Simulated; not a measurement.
PtS2 as a single layer and stacked, in a PAW code: the sheet was relaxed with r2SCAN, the bulk with r2SCAN+rVV10. Computed values alone, no measurements; non-magnetic cells, some hypothetical.

1T monolayer:
```
Pt S
1.0
     3.53800    0.00000    0.00000
    -1.76900    3.06400    0.00000
     0.00000    0.00000   29.68496
Pt S
1 2
Direct
  0.00000 0.00000 0.30318
  0.33333 0.66667 0.34494
  0.66667 0.33333 0.26142
```
Periodic in the plane only; c spans the vacuum.

CdCl2 type:
```cif
data_structure
_symmetry_space_group_name_H-M 'R-3m:H'
_symmetry_Int_Tables_number 166
_cell_length_a 3.5289
_cell_length_b 3.5289
_cell_length_c 16.5691
_cell_angle_alpha 90.000
_cell_angle_beta 90.000
_cell_angle_gamma 120.000
_cell_volume 178.69
loop_
_atom_site_label
_atom_site_type_symbol
_atom_site_symmetry_multiplicity
_atom_site_Wyckoff_symbol
_atom_site_fract_x
_atom_site_fract_y
_atom_site_fract_z
_atom_site_occupancy
Pt1 Pt 3 a 0.00000 0.00000 0.00000 1
S1 S 6 c 0.33333 0.66667 0.92497 1
```

Bulk gaps (eV; d direct, i indirect): CdCl2 type: r2SCAN 1.18 i ((0.193, 0.193, 0.367) → Γ–S₀ (0.70)), HSE06 1.77 i (Γ → Γ–S₀ (0.70)), PBE0 2.44 i (Γ → Γ–S₀ (0.70)).

Question: What happens to the gap in the single layer?

Answer: r2SCAN 2.05 i (K–Γ (0.50) → Γ–M (0.47)), HSE06 2.67 i (K–Γ (0.50) → Γ–M (0.47)), PBE0 3.34 i (K–Γ (0.50) → Γ–M (0.47)) eV. With r2SCAN that is +0.87 eV against CdCl2 type. With HSE06 that is +0.90 eV against CdCl2 type. With PBE0 that is +0.90 eV against CdCl2 type.

Question: How does the in-plane lattice length compare?

Answer: 3.538 Å in the sheet, 3.529 Å in CdCl2 type (the functionals differ).

Spin-orbit coupling is left out, which matters wherever the heavy atoms make up the band edges.

Where an edge lies off the special points, it is a point of the mesh or the k point where a search put PBE's edge or least direct gap, reused for the other functionals, whose own edges may lie a little apart.

Coordinates of k points refer to the reciprocal vectors of the primitive cell of the runs.

The meshes of the hybrids are coarse, so their gaps aren't converged to the digits shown.

For some runs the program warns that the potential is rough where the density is thin, which bears on empty states near the vacuum.

Time and hardware: 9 of the runs behind this (inputs of 3 atoms) needed 3.9 s to 3.2 min of wall time each (median 15 s), on 2 threads of Arm Neoverse V1 (where recorded). For example: PBE band structure (2 runs), 3.9 to 4.8 s each; r2SCAN single point (2 runs), 7.7 to 9.5 s each; r2SCAN+rVV10 relaxation, 42 s; PBE0 single point, 3.1 min; HSE06 single point, 3.2 min. Launch command of the longest: `dft run input.yaml --threads 2 --pin off --max-ram 2211MiB --backend cpu --events-out ev --progress --plain --runs-dir out`. Each time covers all that its run computed. Some hosts were shared with other jobs. The program was a development build.
